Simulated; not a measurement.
An input:

```yaml
crystal:
  lattice:
    - [3.8793238081, 0.0, 0.0]
    - [-1.939661904, 3.3595929673, 0.0]
    - [0.0, 0.0, 6.3349357786]
  atoms:
    - { symbol: Yb, position: [0.3333333333, 0.6666666667, 0.25] }
    - { symbol: Yb, position: [0.6666666667, 0.3333333333, 0.75] }
hamiltonian:
  xc: rpbe
  pseudopotentials:
    kind: paw
    paw:
      Yb: "pseudopotentials/Yb.paw"
basis:
  ecutwfc: 420
  fft_grid_basis: typed
kpoints:
  mp_grid: { grid: [9, 9, 5], shift: [0, 0, 0] }
magnetization:
  spin_polarized: false
scf:
  occupations: { method: fermi_dirac, width: 0.1 }
relax:
  max_steps: 60
  f_tol: 0.01
  cell: {}
```

and its output:

```
band count auto-derived: 30 (N_el = 48.0; filled up to band 24; 29 by the electrons, moments and atoms)
Engine: dft, x86_64-unknown-linux-gnu
Pseudopotentials: kind: paw
Pseudopotential: Yb, paw, valence charge 24, recommended cutoff 420 eV (normal) 
Functional definition: RPBE
  parameter kappa = 0.804
  parameter beta = 0.06672455060314922
  exchange = rpbe_x(kappa = kappa, mu = beta*pi^2/3)
  correlation = pbe_c(beta = beta)
Crystal: 2 atoms, lattice volume = 82.563 Å³
Basis set: ecut = 420 eV, 1653 PW (Γ), exchange–correlation on 54×54×90 points (8 copies of the dense FFT grid, shifted against one another)
Bands: 30, of which v1, the nominal top of the filled ones, is band 24 counted from 1 (23 counted from 0)
Symmetry: 24 space group operations
Space group: P63/mmc (ITA 194), of the structure as read, at distance tolerance 4.4e-5 Å
k-points: 36 of 405
Non-local potential: Yb, projectors of the file, l = 0: 3, l = 1: 2, l = 2: 2, l = 3: 3
PAW form: soft (Blöchl's): semilocal exchange-correlation on the pseudo side does not see the compensation charge
PAW frozen core: Yb, regenerated for the run's functional, and the local potential with it (the file was generated under x = pbe(κ = 0.804, μ = 0.2195149727645171), c = pbe(β = 0.06672455060314922))
PAW one-centre angular grid: Yb, 590 points (default); XC on 64 Gauss nodes
Initial density: superposition of atomic densities (neutral atoms: chi_scale 0, normalization atom), corrected by the library's trained network
Initial wavefunctions: pseudopotential atomic-orbital guess
Functional: x = rpbe, c = pbe(β = 0.06672455060314922)
SCF iter   1: F=—  HF=-27614.475160 eV  |F-HF|=—  |Δ(HF+E_count)|=         —  Δρ=5.16e-3  dr2=1.86e-2  ethr=1.77e-3  ⟨swp⟩=5.7  Hψ=4194  notcnv=0
SCF iter   2: F=—  HF=-27614.448554 eV  |F-HF|=—  |Δ(HF+E_count)|=   2.66e-2  Δρ=2.37e-3  dr2=3.98e-3  ethr=3.87e-5  ⟨swp⟩=2.0  Hψ=2229  notcnv=0
SCF iter   3: F=—  HF=-27614.444732 eV  |F-HF|=—  |Δ(HF+E_count)|=   3.82e-3  Δρ=1.48e-3  dr2=1.66e-3  ethr=8.29e-6  ⟨swp⟩=1.4  Hψ=1132  notcnv=0
SCF iter   4: F=—  HF=-27614.443917 eV  |F-HF|=—  |Δ(HF+E_count)|=   8.14e-4  Δρ=3.13e-4  dr2=9.25e-5  ethr=3.46e-6  ⟨swp⟩=2.4  Hψ=1960  notcnv=0
SCF iter   5: F=—  HF=-27614.443914 eV  |F-HF|=—  |Δ(HF+E_count)|=   3.24e-6  Δρ=1.31e-4  dr2=2.75e-5  ethr=1.93e-7  ⟨swp⟩=2.1  Hψ=1615  notcnv=0
SCF iter   6: F=—  HF=-27614.443919 eV  |F-HF|=—  |Δ(HF+E_count)|=   5.02e-6  Δρ=6.77e-5  dr2=4.85e-6  ethr=5.72e-8  ⟨swp⟩=2.0  Hψ=1633  notcnv=0
SCF iter   7: F=—  HF=-27614.443918 eV  |F-HF|=—  |Δ(HF+E_count)|=   9.81e-7  Δρ=1.59e-5  dr2=1.85e-7  ethr=1.01e-8  ⟨swp⟩=2.3  Hψ=1744  notcnv=0
...
iter 1 solved again at ethr=7.25e-8 eV; its pass at ethr=3.10e-3 eV (dr2=3.48e-5 eV) is discarded
SCF iter   1: F=—  HF=-27614.458251 eV  |F-HF|=—  |Δ(HF+E_count)|=         —  Δρ=6.14e-5  dr2=7.08e-7  ethr=7.25e-8  ⟨swp⟩=4.9  Hψ=8444  notcnv=0
SCF iter   2: F=—  HF=-27614.458252 eV  |F-HF|=—  |Δ(HF+E_count)|=   1.75e-6  Δρ=4.64e-5  dr2=1.04e-6  ethr=1.47e-9  ⟨swp⟩=2.6  Hψ=1967  notcnv=0
SCF iter   3: F=—  HF=-27614.458252 eV  |F-HF|=—  |Δ(HF+E_count)|=   5.51e-7  Δρ=1.36e-5  dr2=2.05e-7  ethr=1.47e-9  ⟨swp⟩=2.0  Hψ=1956  notcnv=0
SCF iter   4: F=—  HF=-27614.458252 eV  |F-HF|=—  |Δ(HF+E_count)|=   1.03e-7  Δρ=3.68e-6  dr2=1.31e-8  ethr=4.28e-10  ⟨swp⟩=2.0  Hψ=1150  notcnv=0
SCF iter   5: F=—  HF=-27614.458252 eV  |F-HF|=—  |Δ(HF+E_count)|=   3.21e-9  Δρ=4.70e-7  dr2=2.00e-10  ethr=2.72e-11  ⟨swp⟩=2.9  Hψ=2017  notcnv=0
SCF iter   6: F=—  HF=-27614.458252 eV  |F-HF|=—  |Δ(HF+E_count)|=  3.64e-11  Δρ=2.64e-7  dr2=8.24e-11  ethr=1.00e-12  ⟨swp⟩=2.0  Hψ=1741  notcnv=0
SCF iter   7: F=—  HF=-27614.458252 eV  |F-HF|=—  |Δ(HF+E_count)|=  1.46e-11  Δρ=1.55e-7  dr2=1.75e-11  ethr=1.00e-12  ⟨swp⟩=6.6  Hψ=7023  notcnv=0
SCF iter   8: F=-27614.458252 eV  HF=-27614.458252 eV  |F-HF|=3.64e-12  |Δ(HF+E_count)|=  1.09e-11  Δρ=6.66e-8  dr2=2.38e-12  ethr=1.00e-12  ⟨swp⟩=6.1  Hψ=5561  notcnv=0
SCF 5 converged in 8 iterations: F = -27614.458252 eV  dr2 = 2.38e-12
relax step   5: F+E_penalty+E_count = -27614.45825201 eV  Δ(F+E_penalty+E_count) = +1.113e-3 eV  max|allowed force component| = 5.782e-18 eV/Å  Δτ_max = 0.0000 Å  P = -0.015 GPa  Ω = 77.667 Å³  stress off target by 1.89e-2 GPa  SCF on the basis re-selected at this cell (its energy is not comparable with the rows above)  (8 SCF iters)
basis re-selected at this cell: Δ(F+E_penalty+E_count) = +1.113e-3 eV, ΔP = -0.018 GPa vs the last step (what re-selecting the basis moved, of the pressure what is left beyond the Pulay correction that the steps carried, after the strain that the cell walked since its last selection, with what the two solves' SCF thresholds leave and, on support functions, any second-order correction that the steps lacked; it is no measure of the basis error at this ecutwfc). This SCF's stress stands 1.89e-2 GPa from its target on what of the cell is left free (relax.cell.stress_tol is 5.00e-2 GPa) and its largest allowed force component is 5.78e-18 eV/Å (relax.f_tol is 1.00e-2 eV/Å): within both
SCF converged after 8 iterations
Free energy (F): -27614.458252 eV
Harris-Foulkes:  -27614.458252 eV  (|F-HF|=3.64e-12)
Internal energy: -27614.268841 eV  (E = F + TS)
E sigma→0 (E₀):  -27614.363546 eV
Entropy (-TS):   -0.189411 eV (-94.706 meV/atom)
Fermi energy:    9.852501 eV
--- Per-component energies (eV) ---
  E_band       = -45.633690
  E_kinetic    = 704.798450
  E_local      = -12894.016180  (includes V_loc(G=0)·N_el)
  E_nonlocal   = 1101.184299
  E_hartree    = 5606.995377
  E_xc         = -325.533071
  E_vxc        = -403.996798  (∫ρ·V_xc dr)
  E_paw        = -14733.503592  (= ΣΔE_a)
  E_vpaw       = 232.405577  (= ΣTr[D̂ρ^β])
  E_aug_tail   = 0.000006  (compensation charges beyond the density's cutoff)
  E_ewald      = -7073.902051
  E_core_change = -0.292079  (= ΣΔE_core)
  E_smearing   = -0.189411  (= −TS)
  E_closure    = 0.000000  (closes the sum)
  Σ components = -27614.458252   (vs F -27614.458252, Δ=0.00e0)
--- Forces (eV/Å), atoms counted from 1 ---
  atom   1  Yb    -0.00000000     0.00000000    -0.00000000
  atom   2  Yb     0.00000000    -0.00000000     0.00000000
  max |Σ_I F_I| component: 2.31e-18 eV/Å
--- Stress (GPa, compression-positive) ---
       -0.013045       0.000000       0.000000
        0.000000      -0.013045       0.000000
        0.000000       0.000000      -0.018878
  P = ⅓ Tr σ = -0.0150 GPa (-0.150 kbar)
--- Relaxed structure (4 steps of the walk, 4 accepted, 1 SCFs on fresh bases) ---
  F+E_penalty+E_count = -27614.45825201 eV   max|allowed force component| = 5.782e-18 eV/Å   (the final SCF, on the basis selected at the relaxed cell)
  cell:  # Å, volume = 77.6669 Å³
    - [3.7909821952071145, -2.8210068329660625e-11, -2.707575076463808e-18]
    - [-1.8954910975791264, 3.283086886357964, 1.353787538214455e-18]
    - [-4.421470099859761e-18, 4.669852333364598e-35, 6.240247259304777]
  atoms:
    - { symbol: Yb, position: [0.33333333333333337, 0.6666666666666667, 0.25000000000000006] }
    - { symbol: Yb, position: [0.6666666666666667, 0.3333333333333333, 0.7500000000000003] }
```

The RPBE relaxation behind this (2 atoms in its input) took 8.9 s on 2 threads of Intel Xeon Platinum 8488C (Sapphire Rapids). The host was shared, so the time is rough. The program was a development build.
